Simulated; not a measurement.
The elements of this relaxed trial crystal are hidden behind letters.

```
lattice vectors (Å)
   3.5806    0.0000    0.0000
   0.0000    3.5806    0.0000
   0.0000    0.0000    7.2770
fractional positions
X 0.5000 0.0000 0.1511
X 0.0000 0.5000 0.8489
Z 0.5000 0.5000 0.5000
Q 0.0000 0.0000 0.1985
Q 0.0000 0.0000 0.8015
Q 0.5000 0.5000 0.0000
```

Level of theory: DFT PBE, scalar-relativistic, plane waves, PAW. The final run on the 6-atom cell used 420 eV, a Γ-centred 8×8×4 mesh, 0.10 eV smearing and no spin polarisation.

* Space group: P-4m2 (No. 115)
* Conventional cell: a = 3.581 Å, c = 7.277 Å
* Volume per atom: 15.55 Å³
* Density: 6.28 g/cm³
* Formation energy: −2.12 eV/atom
* Gap on the 8×8×4 mesh of the 6-atom cell: 0 eV (a metal)

Energies are uncorrected and count from the elements' standard states at the same level.

Q: X is a d-block element of period 4, Z is a p-block element of period 6 and Q is a p-block element of period 2. Which elements are they?

A: X = Ti, Z = Bi, Q = O, so the formula is Ti2BiO3. Density times volume gives a mean mass of 6.28 × 15.55/1.6605 = 58.8 u per atom, and this set has 58.8 u. Ti is surrounded by 2 O at 1.82 Å, 2 O at 2.10 Å, 2 Bi at 3.11 Å and 2 O at 3.11 Å; around Bi lie 4 Ti at 3.11 Å and 8 O at 3.35 Å; O on a site of symmetry 2mm has 2 Ti at 1.82 Å, 5 O at 2.89–2.91 Å, 2 Ti at 3.11 Å and 4 Bi at 3.35 Å; 1 more site not described. Other sets within the hints have nearly the same mass, so mass alone doesn't settle it; this one was computed.

These runs have no spin–orbit coupling, which can matter for Bi. In such compounds of Ti a zero gap at this level may well be an artefact, since no Hubbard U is applied. An odd number of electrons in the primitive cell allows no gap without spin; a larger cell or a magnetic state could open one. A structure relaxed within its symmetry needn't be a true minimum. Another cell of the same search, in P-3m1, lies 13 meV/atom lower, so this cell isn't the stable form at this level.

Time and hardware: 3 of the runs behind this (PBE cell relaxation; inputs of 6 atoms) took 47 to 86 s of wall time each, on one thread of Intel Xeon 6975P-C (Granite Rapids). Launch command: `dft run input.yaml --threads 1 --pin off --max-ram 2560MiB --backend cpu --events-out ev --progress --plain --runs-dir out`. The hosts were shared, so the times are rough. The program was a development build.
